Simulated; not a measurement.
# Lu2AlN3: competing structures

Level of theory: DFT PBE, scalar-relativistic, plane waves, PAW. Settings: cutoff 420 eV, Γ-centred meshes spaced at most about 0.3 Å⁻¹, and about 0.25 Å⁻¹ or finer for metals (2π included), Gaussian smearing. No spin polarisation.

Energies over the elements count from the elements' standard structures at the same level (N₂ as a molecule), with no fitted energy shifts.

Temperature and zero-point effects are left out. The comparison covers the computed candidates alone.

Invented guesses were relaxed alike, and ends that match in structure were merged. ΔE counts from the first row. Coordination counts N atoms around Al and Lu (those within 1.25 times the shortest such distance or 1.15 times the sum of covalent radii; a plus sign parts nearer from farther groups; the shortest distance is added where it is long for a bond). The ends were matched against large subsets of the Crystallography Open Database and the Materials Project, so a missing match doesn't prove that a structure is unreported.

```tsv
#	reached from	type and space group	atoms	Å³/atom	coordination	ΔE (meV/atom)	gap on mesh (eV)	in databases
1	Hf2Al3Zn type (R-3m)	R-3m (No. 166)	6	13.2	Lu 3, Al 6	0	0.00	no match
2	LaAl2Cu3 type (Cmmm)	Cmmm (No. 65)	6	15.1	Lu 4+2, Al 2	121	0.00	no match
3	random cell	P-6m2 (No. 187)	6	13.9	Lu 1+3, Al 6	328	0.00	no match
4	random cell	P6/mmm (No. 191)	6	14.2	Lu 2+3, Al 2	1094	0.00	no match
5	random cell	P4/mmm (No. 123)	6	19.8	Lu 4+4, Al 16 from 4.8 Å	1319	0.00	no match
6	random cell	Cmmm (No. 65)	6	20.0	Lu 2+2, Al 10+2 from 3.4 Å	1791	0.00	no match
```

The lowest: Space group R-3m (No. 166), trigonal, a = 5.712 Å, c = 8.420 Å. Lu has 3 N at 2.12 Å, 1 Al at 2.73 Å, 1 Lu at 2.96 Å, 6 N at 3.22 Å, 3 Al at 3.30 Å and 3 Lu at 3.30 Å; Al is surrounded by 6 N at 2.17 Å, 2 Lu at 2.73 Å and 6 Lu at 3.30 Å; N is surrounded by 2 Lu at 2.12 Å and 2 Al at 2.17 Å. Its energy over the elements is −0.70 eV/atom. It lies below the elements, which doesn't yet make it stable against other compounds or structures. An observed structure of this formula, if there is one, may be missing.

```
Lu Al N
1.0
     2.85589    1.64885    2.80668
    -2.85589    1.64885    2.80668
     0.00000   -3.29770    2.80668
Lu Al N
2 1 3
Cartesian
  0.0000 0.0000 5.6891
  0.0000 0.0000 2.7309
  0.0000 0.0000 0.0000
  -1.4279 0.8244 1.4033
  1.4279 0.8244 1.4033
  0.0000 -1.6488 1.4033
```

The second: Space group Cmmm (No. 65), orthorhombic, a = 6.043 Å, b = 8.718 Å, c = 3.439 Å. Lu has 4 N at 2.33 Å, 2 N at 2.65 Å, 2 Lu at 3.02 Å and 4 Al at 3.16 Å; Al has 2 N at 1.76 Å and 8 Lu at 3.16 Å; N on a site of symmetry m2m is surrounded by 1 Al at 1.76 Å and 4 Lu at 2.33 Å; N on a site of symmetry mmm has 4 Lu at 2.65 Å. Counting N atoms around Al and Lu, the first has Lu 3, Al 6 and the second has Lu 4+2, Al 2. Cells relaxed within their symmetry can be saddle points. Some structure types and database cells were kept out of the candidates from the start, so a known form may be missing.
